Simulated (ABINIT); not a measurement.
Write the native input for ABINIT 10.8.3 (patched build) that does the following.

- Task: single point
- Functional: PBE
- Potentials or basis: JTH PAW PBE v2.0
- Cutoff: 599 eV
- k mesh: 7 × 7 × 9
- Occupations: fermi-dirac, width 0.05 eV
- Spin: no spin polarisation
- Fine-grid cutoff: 1197.3 eV

The system is ReS2.

```
Re S
1.0
     4.11344    0.00000    0.00000
     0.00000    4.11344    0.00000
     0.00000    0.00000    2.94188
Re S
1 2
Direct
  0.99447 0.00286 0.00844
  0.49531 0.00230 0.49663
  0.99894 0.50950 0.50190
```

The cell was built by a generator and needn't be a form met in nature.

The cell isn't the ideal one: atoms moved at random, drawn with an rms of 0.05 Å.

One way to write it, as run:

run.abi

```
# Pseudopotentials
pp_dirpath "./"
pseudos "Re.GGA_PBE-JTH.xml, S.GGA_PBE-JTH.xml"

# Structure
acell 7.7732750301 7.7732750301 5.5593474915
rprim
     1.0000000000     0.0000000000     0.0000000000
     0.0000000000     1.0000000000     0.0000000000
     0.0000000000     0.0000000000     1.0000000000
ntypat 2
znucl 75 16
natom 3
typat 1 2 2
xred
    -0.0055290000     0.0028620000     0.0084450000
     0.4953100000     0.0022960000     0.4966300000
    -0.0010630000     0.5095040000     0.5019020000
chkprim 0
chksymtnons 0
tolsym 1.0e-6

# Plane-wave basis
ecut 22.0
pawecutdg 44.0
pawxcdev 0

# k points
kptopt 1
ngkpt 7 7 9
nshiftk 1
shiftk 0.0 0.0 0.0

# Exchange and correlation
ixc 11

# Bands and occupations
nband 18
occopt 3
tsmear 0.05 eV

# SCF cycle
nstep 100
tolvrs 1.0e-9

# Output
iomode 3
prtwf 0
prtden 0
prteig 0
prtebands 0
enunit 1
```

Potentials or basis: JTH PAW PBE v2.0.

Run with:

```bash
$ abinit run.abi > log 2>&1
```

Results of the run:

- Pressure: 0.2 GPa
- Largest force: 0.185 eV/Å
- Band gap on the k mesh: none (metal or under the smearing width)
- Valence electrons inside the program's atomic spheres: Re 12.03; S 3.56

It took 4.1 min on 1 thread of Arm Neoverse V1, with other jobs on the host, peak memory 0.3 GiB.
